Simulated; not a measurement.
Computed with DFT PBE, scalar-relativistic, plane waves, PAW, and for the lanthanide a 4f-in-core norm-conserving potential. Settings: cutoff 770 eV, Γ-centred meshes spaced at most about 0.3 Å⁻¹, and about 0.25 Å⁻¹ or finer for metals (2π included), Gaussian smearing. No spin polarisation.

All energies are static (0 K, no zero-point motion).

Compare these two cells of Er2AlAs3, each relaxed at this level.

A.

```cif
data_structure
_symmetry_space_group_name_H-M 'P-6m2'
_symmetry_Int_Tables_number 187
_cell_length_a 4.4850
_cell_length_b 4.4850
_cell_length_c 7.4178
_cell_angle_alpha 90.000
_cell_angle_beta 90.000
_cell_angle_gamma 120.000
_cell_volume 129.22
loop_
_atom_site_label
_atom_site_type_symbol
_atom_site_symmetry_multiplicity
_atom_site_Wyckoff_symbol
_atom_site_fract_x
_atom_site_fract_y
_atom_site_fract_z
_atom_site_occupancy
Er1 Er 2 h 0.33333 0.66667 0.26360 1
Al1 Al 1 e 0.66667 0.33333 0.00000 1
As1 As 1 f 0.66667 0.33333 0.50000 1
As2 As 1 a 0.00000 0.00000 0.00000 1
As3 As 1 b 0.00000 0.00000 0.50000 1
```

B.

```cif
data_structure
_symmetry_space_group_name_H-M 'P6/mmm'
_symmetry_Int_Tables_number 191
_cell_length_a 6.1890
_cell_length_b 6.1890
_cell_length_c 4.3803
_cell_angle_alpha 90.000
_cell_angle_beta 90.000
_cell_angle_gamma 120.000
_cell_volume 145.30
loop_
_atom_site_label
_atom_site_type_symbol
_atom_site_symmetry_multiplicity
_atom_site_Wyckoff_symbol
_atom_site_fract_x
_atom_site_fract_y
_atom_site_fract_z
_atom_site_occupancy
Er1 Er 2 d 0.33333 0.66667 0.50000 1
Al1 Al 1 b 0.00000 0.00000 0.50000 1
As1 As 3 f 0.00000 0.50000 0.00000 1
```

Question: Which is lower in energy, and by how much?

Answer: A is lower, by 25 meV/atom. A has space group P-6m2 (No. 187), 21.5 Å³/atom and no gap on its mesh; B has space group P6/mmm (No. 191), 24.2 Å³/atom and no gap. Counting As atoms around Al and Er (those within 1.25 times the shortest such distance or 1.15 times the sum of covalent radii, 1.27 where that leaves under three; the shortest distance is added where it exceeds 1.18 times the sum of covalent radii), A has Er 9, Al 3 and B has Er 6, Al 12 from 3.8 Å. A holds As–As nets (shortest 2.59 Å); in B the shortest As–As distance is 3.09 Å. The denser one is the lower, and pressure would at first widen the difference. In A, Er is surrounded by 9 As at 3.13–3.24 Å, 3 Al at 3.24 Å, 1 Er at 3.51 Å and 1 Er at 3.91 Å; Al has 3 As at 2.59 Å and 6 Er at 3.24 Å; As on its first site is surrounded by 3 As at 2.59 Å and 6 Er at 3.13 Å; 2 more sites not described. In B, around Er lie 6 As at 2.83 Å, 3 Er at 3.57 Å and 3 Al at 3.57 Å; Al is surrounded by 6 Er at 3.57 Å and 12 As at 3.79 Å; around As lie 4 Er at 2.83 Å, 4 As at 3.09 Å and 4 Al at 3.79 Å. Both come from invented guesses. The lowest form computed isn't among them: it has space group P-4m2 (No. 115), 21.5 Å³/atom and lies 293 meV/atom below the best shown.

The k mesh leaves some 4 meV/atom of noise in the energy of each metallic cell. Cells relaxed within their symmetry can be saddle points. Some candidate types were left out of the draw beforehand, so a known form may be missing.

The lanthanide is trivalent by construction, without f bands, f moments or other valences.
